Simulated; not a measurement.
Theory: DFT PBE, scalar-relativistic, plane waves, PAW. Settings: cutoff 420 eV, Γ-centred meshes spaced at most about 0.3 Å⁻¹ (2π included), Gaussian smearing. No spin polarisation.

These are static total energies at zero pressure.

Two forms of LiBeF₃ were relaxed alike.

1.

```yaml
crystal:
  lattice:
    - [3.49782, 0.00000, 0.00000]
    - [0.00000, 3.49782, 0.00000]
    - [0.00000, 0.00000, 3.49782]
  atoms:
    - { symbol: Li, position: [0.50000, 0.50000, 0.50000] }
    - { symbol: Be, position: [0.00000, 0.00000, 0.00000] }
    - { symbol: F, position: [0.50000, 0.00000, 0.00000] }
    - { symbol: F, position: [0.00000, 0.00000, 0.50000] }
    - { symbol: F, position: [0.00000, 0.50000, 0.00000] }
```

2.

```yaml
crystal:
  lattice:
    - [2.76799, 0.00000, 0.00000]
    - [0.00000, 2.61395, 4.08271]
    - [0.00000, -2.61395, 4.08271]
  atoms:
    - { symbol: Li, position: [0.50000, 0.69394, 0.69394] }
    - { symbol: Be, position: [0.00000, 0.05478, 0.05478] }
    - { symbol: F, position: [0.50000, 0.94462, 0.94462] }
    - { symbol: F, position: [0.00000, 0.90516, 0.40103] }
    - { symbol: F, position: [0.00000, 0.40103, 0.90516] }
```

Task: Which form is favoured at zero pressure, and by what margin per atom?

Result: Cell 2 is lower, by 295 meV/atom. Cell 1 has the cubic perovskite type, space group Pm-3m (No. 221), 8.6 Å³/atom and a gap of 7.52 eV on its mesh; cell 2 has space group Amm2 (No. 38), 11.8 Å³/atom and a gap of 7.53 eV. Counting F atoms around Be and Li (those within 1.25 times the shortest such distance or 1.15 times the sum of covalent radii; the shortest distance is added where it is long for a bond), cell 1 has Li 12 from 2.5 Å, Be 6 and cell 2 has Li 5, Be 4. The lower one is the more open, so pressure narrows the difference. In cell 1, Li has 12 F at 2.47 Å; Be has 6 F at 1.75 Å; F has 2 Be at 1.75 Å, 4 Li at 2.47 Å and 8 F at 2.47 Å. In cell 2, Li is surrounded by 5 F at 1.94–2.05 Å; Be has 2 F at 1.52 Å and 2 F at 1.65 Å; F on a site of symmetry mm2 has 2 Be at 1.65 Å and 1 Li at 2.05 Å; 1 more site not described. Origin: cell 1, invented; cell 2, invented, then shaken at random and relaxed again. Shaken at random and relaxed again, cell 1 falls into cell 2, 295 meV/atom lower, so it is a saddle point or a shallow minimum. Checks on cell 2: no imaginary mode at Γ (other wave vectors untested).

Kohn–Sham gaps at this level usually fall short of measured ones. Cells without such a test can be saddle points.
